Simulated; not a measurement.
Structure search for SiGe₃C₄

Method: DFT PBE, scalar-relativistic, plane waves, PAW. Settings: cutoff 420 eV, Γ-centred meshes spaced at most about 0.3 Å⁻¹ (2π included), Gaussian smearing. No spin polarisation.

The zero of energy is the elements' standard structures at the same level; no fitted shifts are applied.

All energies are static (0 K, no zero-point motion). Larger cells and other orderings weren't all tried, so the list isn't exhaustive. Kohn–Sham gaps at this level usually fall short of measured ones. The reference form of C is held partly by dispersion forces, which this level lacks.

Invented guesses were relaxed alike, and ends that match in structure were merged. ΔE counts from the first row. Coordination counts C atoms around Ge and Si (those within 1.25 times the shortest such distance or 1.15 times the sum of covalent radii). The ends were matched against large subsets of the Crystallography Open Database and the Materials Project, so a missing match doesn't prove that a structure is unreported.

| # | reached from | type and space group | atoms | Å³/atom | coordination | ΔE (meV/atom) | gap on mesh (eV) | in databases |
| --- | --- | --- | --- | --- | --- | --- | --- | --- |
| 1 | Si and Ge ordered on zinc blende sites | I-42m (No. 121) | 8 | 11.8 | Si 4, Ge 4 | 0 | 1.67 | no match |
| 2 | Si and Ge ordered on zinc blende sites | P-43m (No. 215) | 8 | 11.8 | Si 4, Ge 4 | 4 | 1.77 | no match |
| 3 | Si and Ge ordered on zinc blende sites | P-4m2 (No. 115) | 8 | 11.8 | Si 4, Ge 4 | 7 | 1.57 | no match |
| 4 | Si/Ge ordered on a cell of SiC | P3m1 (No. 156) | 8 | 11.8 | Si 4, Ge 4 | 15 | 1.80 | no match |
| 5 | Si and Ge ordered on wurtzite sites | P3m1 (No. 156) | 8 | 11.8 | Si 4, Ge 4 | 16 | 2.23 | no match |

The lowest: Space group I-42m (No. 121), tetragonal, a = 4.550 Å, c = 9.094 Å. Around Si lie 4 C at 1.90 Å; around Ge on a site of symmetry -4 lie 4 C at 1.99 Å; Ge on a site of symmetry -42m has 4 C at 2.00 Å; C has 1 Si at 1.90 Å and 3 Ge at 1.99–2.00 Å. Its energy over the elements is +0.281 eV/atom. A positive value: parting into the elements would lower its energy. An observed structure of this formula, if there is one, may be missing.

```
Si Ge C
1.0
    -2.27503    2.27503    4.54687
     2.27503   -2.27503    4.54687
     2.27503    2.27503   -4.54687
Si Ge C
1 3 4
Direct
  0.50000 0.50000 0.00000
  0.75000 0.25000 0.50000
  0.25000 0.75000 0.50000
  0.00000 0.00000 0.00000
  0.38070 0.86214 0.00000
  0.86214 0.38070 0.00000
  0.61930 0.61930 0.48144
  0.13786 0.13786 0.51856
```

The second: Space group P-43m (No. 215), cubic, a = 4.549 Å. Si has 4 C at 1.91 Å; around Ge lie 4 C at 1.99 Å; C has 1 Si at 1.91 Å and 3 Ge at 1.99 Å. Counting C atoms around Ge and Si, the first and the second both have Si 4, Ge 4. Cells relaxed within their symmetry can be saddle points.

```
CELL_PARAMETERS angstrom
4.54902 0.00000 0.00000
0.00000 4.54902 0.00000
0.00000 0.00000 4.54902
ATOMIC_POSITIONS crystal
Si 0.50000 0.50000 0.50000
Ge 0.00000 0.50000 0.00000
Ge 0.00000 0.00000 0.50000
Ge 0.50000 0.00000 0.00000
C 0.25731 0.74269 0.74269
C 0.25731 0.25731 0.25731
C 0.74269 0.74269 0.25731
C 0.74269 0.25731 0.74269
```

Some candidate types were left out of the draw beforehand, so a known form may be missing.
